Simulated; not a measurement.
The calculation used an electronic-structure code, DFT PBE, scalar-relativistic, plane waves, PAW, and for the lanthanide a 4f-in-core norm-conserving potential. Settings: cutoff 630 eV, Γ-centred meshes spaced at most about 0.3 Å⁻¹, and about 0.25 Å⁻¹ or finer for metals (2π included), Gaussian smearing. No spin polarisation.

Temperature and zero-point effects are left out.

Two forms of Dy₃Be₂Se were relaxed alike.

A.

```yaml
crystal:
  lattice:
    - [3.49255, 0.00000, 0.00000]
    - [0.00000, 3.49255, 0.00000]
    - [0.00000, 0.00000, 10.12516]
  atoms:
    - { symbol: Dy, position: [0.50000, 0.50000, 0.17698] }
    - { symbol: Dy, position: [0.50000, 0.50000, 0.50000] }
    - { symbol: Dy, position: [0.50000, 0.50000, 0.82302] }
    - { symbol: Be, position: [0.00000, 0.00000, 0.35400] }
    - { symbol: Be, position: [0.00000, 0.00000, 0.64600] }
    - { symbol: Se, position: [0.00000, 0.00000, 0.00000] }
```

B.

```yaml
crystal:
  lattice:
    - [5.05289, 0.00000, 0.00000]
    - [-2.52645, 4.37593, 0.00000]
    - [0.00000, 0.00000, 5.65821]
  atoms:
    - { symbol: Dy, position: [0.33333, 0.66667, 0.50000] }
    - { symbol: Dy, position: [0.66667, 0.33333, 0.50000] }
    - { symbol: Dy, position: [0.00000, 0.00000, 0.00000] }
    - { symbol: Be, position: [0.33333, 0.66667, 0.00000] }
    - { symbol: Be, position: [0.66667, 0.33333, 0.00000] }
    - { symbol: Se, position: [0.00000, 0.00000, 0.50000] }
```

Question: Which form is favoured at zero pressure, and by what margin per atom?

Answer: A is lower, by 0.32 eV/atom. A has space group P4/mmm (No. 123), 20.6 Å³/atom and no gap on its mesh; B has space group P6/mmm (No. 191), 20.9 Å³/atom and no gap. In A, Dy on a site of symmetry 4mm has 4 Se at 3.05 Å, 4 Be at 3.05 Å, 1 Dy at 3.27 Å and 5 Dy at 3.49–3.58 Å; around Be lie 4 Dy at 2.88 Å, 1 Be at 2.96 Å, 4 Dy at 3.05 Å, 4 Be at 3.49 Å and 1 Se at 3.58 Å; around Se lie 8 Dy at 3.05 Å, 4 Se at 3.49 Å and 2 Be at 3.58 Å; 1 more site not described. In B, around Dy on a site of symmetry -6m2 lie 2 Be at 2.83 Å, 3 Dy at 2.92 Å, 3 Se at 2.92 Å, 6 Be at 4.06 Å and 6 Dy at 4.06 Å; Be has 5 Dy at 2.83–2.92 Å and 3 Be at 2.92 Å; Se has 8 Dy at 2.83–2.92 Å; 1 more site not described. Both come from invented guesses.

Cells relaxed within their symmetry can be saddle points.

The lanthanide is trivalent by construction, without f bands, f moments or other valences.
